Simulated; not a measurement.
## Ag₃Sb (Im-3m)

Theory: DFT PBE, scalar-relativistic, plane waves, PAW.

Plane waves to 420 eV, a k mesh through Γ of 12×12×12 on the computed 4-atom cell and Gaussian smearing (0.10 eV); no spin polarisation.

The structure is relaxed at this level of theory with its symmetry kept, and needn't be the ground state of this composition.

```xyz
4
Lattice="-2.8277 2.8277 2.8277 2.8277 -2.8277 2.8277 2.8277 2.8277 -2.8277" Properties=species:S:1:pos:R:3 pbc="T T T"
Ag    2.8277    0.0000    0.0000
Ag    0.0000    2.8277    0.0000
Ag    0.0000    0.0000    2.8277
Sb    0.0000    0.0000    0.0000
```

| Property | Result |
| --- | --- |
| Space group | Im-3m (No. 229) |
| Volume per atom | 22.61 Å³ |
| Formation energy from the elements' standard states (uncorrected) | +0.209 eV/atom |
| Kohn–Sham band gap | none (metal) |
| Density of states at the Fermi level | 0.2 states/eV per cell |
| Orbital (Löwdin) character within 0.5 eV of the Fermi level | Sb 5p 43 %, Ag 5s 33 %, Ag 4d 17 %, unprojected 5 % |
| Bader charge by site (e) | Ag (3 in the cell) -0.02, Sb (1 in the cell) 0.07 |

Spin-orbit coupling is left out, which matters for the bands of heavy elements.

The cell was found from a structure generator's guess, not taken from experiment. Löwdin shares on free-atom orbitals overweight diffuse shells.

Wall-clock times with 4 atoms in the input, where recorded: PBE cell relaxation, 65 s; PBE single point, 71 s. They ran on one thread of Arm Neoverse V1. Launch command: `dft run input.yaml --threads 1 --pin off --max-ram 2048MiB --backend cpu --events-out ev --progress --plain --runs-dir out`. This isn't a like-for-like benchmark. The hosts were shared, so the times are rough. The program was a development build.
